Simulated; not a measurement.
BN (rocksalt) at its r2SCAN geometry, run at 2 levels of theory. No spin polarisation. The prototype was imposed, so other structures may be more stable.

The PBE0 input:
```yaml
crystal:
  lattice:
    - [0.0, 1.7458259068, 1.7458259068]
    - [1.7458259068, 0.0, 1.7458259068]
    - [1.7458259068, 1.7458259068, 0.0]
  atoms:
    - { symbol: B, position: [0.0, 0.0, 0.0] }
    - { symbol: "N", position: [0.5, 0.5, 0.5] }
kpoints:
  mp_grid: { grid: [8, 8, 8] }
  band_path:
    path:
      - [0.0, 0.0, 0.0]
      - [0.5, 0.0, 0.5]
      - [0.625, 0.25, 0.625]
      - [0.375, 0.375, 0.75]
      - [0.5, 0.5, 0.5]
      - [0.5, 0.25, 0.75]
      - [0.0, 0.166667, -0.167969]
      - [0.0, 0.5, 0.5]
    npoints: 1
hamiltonian:
  xc: pbe0
scf:
  occupations: { method: fixed }
  n_extra_bands: 4
output:
  forces: true
  stress: true
  eigenvalues: true
  write_density: true
  write_potential: true
  elf: true
  volumetric_format: npy
```

Main results, then, where recorded, the levels near the gap in eV from the Fermi energy (columns number the bands from 0), one row a point of the path (Γ, X, U, K, L, W, K–Γ (0.55), X):
```
Crystal: 2 atoms, lattice volume = 10.642 Å³
Symmetry: 48 space group operations
Space group: Fm-3m (ITA 225)
```
```
Basis set: ecut = 420 eV, 181 PW (Γ)
k-points: 29 of 512
hybrid outer 1: dexx = +4.577e-3 eV, tail = 4.87e-6 eV
hybrid outer 2: dexx = +6.775e-8 eV, tail = 9.93e-9 eV, Δε = 1.74e-3 eV
hybrid SCF converged: 2 outer / 9 inner (+3 warm-up)
Free energy (F): -538.808888 eV
Fermi energy:    13.516770 eV
--- Stress (GPa, compression-positive) ---
       -8.463942       0.000000       0.000000
        0.000000      -8.463942       0.000000
        0.000000       0.000000      -8.463942
  P = ⅓ Tr σ = -8.4639 GPa (-84.639 kbar)
```
```tsv
band_1	band_2	band_3	band_4	band_5	band_6
-0.950	-0.950	-0.950	11.741	14.978	14.978
-12.926	-6.099	-6.099	3.065	10.822	17.793
-11.574	-9.758	-4.696	5.292	14.050	15.344
-11.574	-9.758	-4.696	5.292	14.050	15.344
-13.766	-0.593	-0.593	7.387	7.387	9.566
-10.314	-10.314	-7.540	9.524	10.311	17.379
-6.110	-4.638	0.142	8.969	10.320	14.415
-12.926	-6.099	-6.099	3.065	10.822	17.793
```

The PBE0 gap is indirect, 2.92 eV (K–Γ (0.55 of the way from K) to X), below the direct gap of 7.98 eV at L.

Q: Another run on the same cell gave
```
Basis set: ecut = 500 eV, 283 PW (Γ)
k-points: 29 of 512
hybrid outer 1: dexx = +2.248e-3 eV, tail = 1.28e-6 eV
hybrid outer 2: dexx = +1.352e-8 eV, tail = 8.96e-9 eV, Δε = 8.53e-4 eV
hybrid SCF converged: 2 outer / 8 inner (+4 warm-up)
Free energy (F): -539.916003 eV
Fermi energy:    13.459967 eV
--- Stress (GPa, compression-positive) ---
       -9.719399       0.000000       0.000000
        0.000000      -9.719399       0.000000
        0.000000       0.000000      -9.719399
  P = ⅓ Tr σ = -9.7194 GPa (-97.194 kbar)
```
```tsv
band_1	band_2	band_3	band_4	band_5	band_6
-0.914	-0.914	-0.914	12.108	15.712	15.712
-13.151	-6.211	-6.211	3.171	11.360	18.612
-11.771	-9.980	-4.778	5.531	14.689	15.974
-11.771	-9.980	-4.778	5.531	14.689	15.974
-14.084	-0.616	-0.616	7.825	7.825	10.008
-10.487	-10.487	-7.732	9.852	10.817	18.127
-6.280	-4.690	0.154	9.473	10.818	14.917
-13.151	-6.211	-6.211	3.171	11.360	18.612
```
Which level of theory gave it?

A: It is r2SCAN0, judged by the exchange loop and the size of the gap (a near hybrid could fit too), on 8×8×8; the blocks that differ from the first input, but for the band path:
```yaml
hamiltonian:
  xc: r2scan0
```
The r2SCAN0 gap is indirect, 3.02 eV (K–Γ (0.55 of the way from K) to X), below the direct gap of 8.44 eV at L. The mean pressure is -9.7 GPa (compression positive), so r2SCAN0 would shrink the cell's volume. The stress of a hybrid is loosely converged here.

Totals of different functionals can't be compared.

The meshes of the hybrids are coarse, so their gaps aren't converged to the digits shown.

Wall-clock times with 2 atoms in the input: PBE band structure, 0.66 s; r2SCAN relaxation, 2.9 s; PBE relaxation, 4.7 s; PBE0 single point, 18 s; r2SCAN0 single point, 22 s. They ran on 2 threads of Arm Neoverse V1. Launch command: `dft run input.yaml --threads 2 --pin off --max-ram 2211MiB --backend cpu --events-out ev --progress --plain --runs-dir out`. The times give a sense of scale, and aren't a controlled comparison. The hosts were shared with other jobs. The program was a development build.
